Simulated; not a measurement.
**Structure relaxation of BeRu3**

These are results of DFT PBE, scalar-relativistic, plane waves, PAW, not measurements. Cutoff 420 eV, Γ-centred k mesh, Gaussian smearing, no spin polarisation in the final step.

BeRu3 was placed on the Na3As structure type (P6_3/mmc, No. 194), with Be in place of As, Ru in place of Na, at a guessed volume.

```yaml
crystal:
  lattice:
    - [4.18693, 0.00000, 0.00000]
    - [-2.09346, 3.62598, 0.00000]
    - [0.00000, 0.00000, 7.31466]
  atoms:
    - { symbol: Be, position: [0.33333, 0.66667, 0.25000] }
    - { symbol: Be, position: [0.66667, 0.33333, 0.75000] }
    - { symbol: Ru, position: [0.00000, 0.00000, 0.25000] }
    - { symbol: Ru, position: [0.00000, 0.00000, 0.75000] }
    - { symbol: Ru, position: [0.33333, 0.66667, 0.58330] }
    - { symbol: Ru, position: [0.66667, 0.33333, 0.08330] }
    - { symbol: Ru, position: [0.33333, 0.66667, 0.91670] }
    - { symbol: Ru, position: [0.66667, 0.33333, 0.41670] }
```

Cell and atoms relax at zero pressure; the relaxation can't lower the symmetry of the start. After a coarse first stage the cell is made exact in the group found at 0.06 Å.

Energies over the elements count from the elements' standard structures at the same level, with no empirical corrections.

**Question.** Which crystal results?

**Answer.** It keeps P6_3/mmc (No. 194). The result has the Na3As structure. Conventional cell: a = 4.064 Å, c = 7.320 Å. Around Be lie 5 Ru at 2.35–2.40 Å and 6 Ru at 2.66 Å; Ru on Wyckoff site b (2 atoms of the primitive cell) has 3 Be at 2.35 Å and 6 Ru at 2.66 Å; Ru on Wyckoff site f (4 atoms of the primitive cell) has 1 Be at 2.40 Å, 7 Ru at 2.51–2.66 Å and 3 Be at 2.66 Å.

```xyz
8
Lattice="4.0639 0.0000 0.0000 -2.0319 3.5194 0.0000 0.0000 0.0000 7.3199" Properties=species:S:1:pos:R:3 pbc="T T T"
Be    0.0000    2.3463    1.8300
Be    2.0319    1.1731    5.4900
Ru    0.0000    0.0000    1.8300
Ru    0.0000    0.0000    5.4900
Ru    0.0000    2.3463    4.2343
Ru    2.0319    1.1731    0.5743
Ru    0.0000    2.3463    6.7456
Ru    2.0319    1.1731    3.0857
```

**Question.** What are its volume, energy, density and gap?

**Answer.** The volume per atom is 13.09 Å³, the density is 9.90 g/cm³ and the energy over the elements is 0.44 eV/atom. The gap on the 12×12×6 mesh is 0 eV (a metal).

The final run used a 12×12×6 mesh on its 8-atom cell and 0.10 eV smearing. For metals, differences of a few meV/atom aren't resolved. Symmetry constrained the relaxation, so the result can be a saddle point.

Cost: 3 runs of about 2.9 core-minutes in all, on Arm Neoverse V2 (shared hosts).